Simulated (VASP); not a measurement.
Set up this calculation in VASP 6.6.1, as the native input.

| Quantity | Value |
| --- | --- |
| Task | relaxation of cell and atoms |
| Functional | PBEsol |
| Potentials or basis | VASP PAW PBE potentials, release 64 (Fe, O, Sr_sv) |
| Cutoff | 600 eV |
| k mesh | 6 × 6 × 6 |
| Occupations | methfessel-paxton, width 0.01 eV |
| Spin | collinear spin, typed start |
| Starting moments | [2.8, 0.0, 0.0, 0.0, 0.0] μB |
| Dipole correction | no |
| Further INCAR settings | ALGO = Fast; EDIFF = 1e-07; IBRION = 2; EDIFFG = -0.01; NSW = 60; ISIF = 3 |

The structure of SrFeO3 lies in POSCAR:

```
SrFeO3
1.0
    3.9095701000      0.0000000000      0.0000000000
    0.0000000000      3.9095701000      0.0000000000
    0.0000000000      0.0000000000      3.9095701000
Fe O Sr
1 3 1
Direct
    0.0000000000      0.0000000000      0.0000000000
    0.5000000000      0.0000000000      0.0000000000
    0.0000000000      0.5000000000      0.0000000000
    0.0000000000      0.0000000000      0.5000000000
    0.5000000000      0.5000000000      0.5000000000
```

The cell was built by a generator and needn't be a form met in nature.

These files were run (other wordings do the same):

INCAR

```
  PREC = Accurate
  ENCUT = 600
  EDIFF = 1E-7
  ISMEAR = 1
  SIGMA = 0.01
  LREAL = False
  LASPH = True
  NELM = 150
  ALGO = Fast
  ISIF = 3
  LWAVE = False
  LCHARG = False
  ISPIN = 2
  MAGMOM = 2.8 0 0 0 0
  LORBIT = 11
  LMAXMIX = 4
  GGA = PS
  IBRION = 2
  NSW = 60
  EDIFFG = -0.01
```

KPOINTS

```
regular mesh
0
Gamma
  6 6 6
```

Potentials or basis: VASP PAW PBE potentials, release 64 (Fe, O, Sr_sv).

Launch:

```bash
$ cat potpaw_PBE.64/Fe/POTCAR potpaw_PBE.64/O/POTCAR potpaw_PBE.64/Sr_sv/POTCAR > POTCAR
$ mpirun -np 1 vasp_std > vasp.out
```

Results of the run:

* Relaxed volume: 10.80 Å³/atom
* Relaxed cell: a = 3.779 Å, b = 3.779 Å, c = 3.779 Å, α = 90.00°, β = 90.00°, γ = 90.00°
* Space group after relaxing (to 0.05 Å): Pm-3m (No. 221)
* Energy gained by relaxing: 78.4 meV/atom
* Ionic steps: 5
* Pressure after relaxing: 0.0 GPa
* Band gap on the k mesh: none (metal or under the smearing width)
* Net moment: 3.02 μB per cell
* Site moments: Fe +2.48; O +0.12; Sr +0.01 μB
* Valence electrons inside the program's atomic spheres: Fe 7.32; O 4.99; Sr 8.02

Caveat: the PAW data sets were made with another functional, which shifts forces and pressure a little; a cell with one magnetic atom can't hold antiferromagnetic order, which such compounds often take; semilocal functionals often make such compounds metallic where correlation or magnetic order opens a gap, which also shifts bond lengths.

Run time: 10 min on 1 thread of Intel(R) Xeon(R) Platinum 8488C (Sapphire Rapids) (shared host), peak memory 0.26 GiB.
